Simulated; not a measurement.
A relaxation of cell and atoms of MgO built on the CsCl prototype with the program, at the level PBEsol. The starting cell was estimated from covalent radii.

```yaml
crystal:
  lattice:
    - [2.450827644, 0.0, 0.0]
    - [0.0, 2.450827644, 0.0]
    - [0.0, 0.0, 2.450827644]
  atoms:
    - { symbol: Mg, position: [0.0, 0.0, 0.0] }
    - { symbol: O, position: [0.5, 0.5, 0.5] }
kpoints:
  mp_grid: { grid: [8, 8, 8] }
hamiltonian:
  xc: pbesol
scf:
  occupations: { method: fermi_dirac, width: 0.03 }
relax:
  f_tol: 0.01
  cell: {}
  max_steps: 120
output:
  write_density: true
  write_potential: true
  elf: true
  volumetric_format: npy
```

The output follows, shortened, with numbered blanks.
```
Pseudopotential: Mg, paw, valence charge 10, recommended cutoff 420 eV (normal)
Pseudopotential: O, paw, valence charge 6, recommended cutoff 420 eV (normal)
Functional definition: PBEsol
Crystal: 2 atoms, lattice volume = 14.721 Å³
[1]
Bands: 12, of which v1, the nominal top of the filled ones, is band 8 counted from 1 (7 counted from 0)
[2]
relax step 1: F+E_penalty+E_count = -2473.94090246 eV  P = +49.399 GPa  Ω = 14.721 Å³
--- Relaxed structure (8 steps of the walk, 8 accepted, 3 SCFs on fresh bases) ---
[3]
```

Q: Give the withheld lines. They hold the relaxed structure, cutoff and plane waves at Γ, the symmetry found.

A:
```
[1]
Basis set: ecut = 420 eV, 257 PW (Γ)
[2]
Symmetry: 48 space group operations
Space group: Pm-3m (ITA 221)
[3]
  F+E_penalty+E_count = -2474.39516714 eV
  cell:  # Å, volume = 18.2620 Å³
    - [2.633397, 0.000000, 0.000000]
    - [0.000000, 2.633397, 0.000000]
    - [0.000000, 0.000000, 2.633397]
  atoms:
    - { symbol: Mg, position: [0.000000, 0.000000, 0.000000] }
    - { symbol: O, position: [0.500000, 0.500000, 0.500000] }
```
The trailing digits, and the zero of the energies, depend on the potentials and thresholds.

In 8 steps the volume changed by +24.1 %; between the first SCF and the last, each on a basis chosen for its cell, the energy fell by 227 meV an atom. Final cell: it is cubic, Pm-3m (No. 221); a = 2.633 Å in the conventional setting, 9.13 Å³ an atom. Around Mg lie 8 O at 2.28 Å; around O lie 8 Mg at 2.28 Å.

Command: `dft run input.yaml --threads 2 --pin off --max-ram 29491MiB --backend cpu --events-out ev --progress --plain --runs-dir out`. It took 4.5 s on 2 threads of AMD EPYC 7R13 Processor (Zen 3) (shared host), load about 1.6 per core; peak host memory 0.3 GiB.

The cell comes from a prototype generator: it can be a known phase or a hypothetical one. Spin polarisation is off.
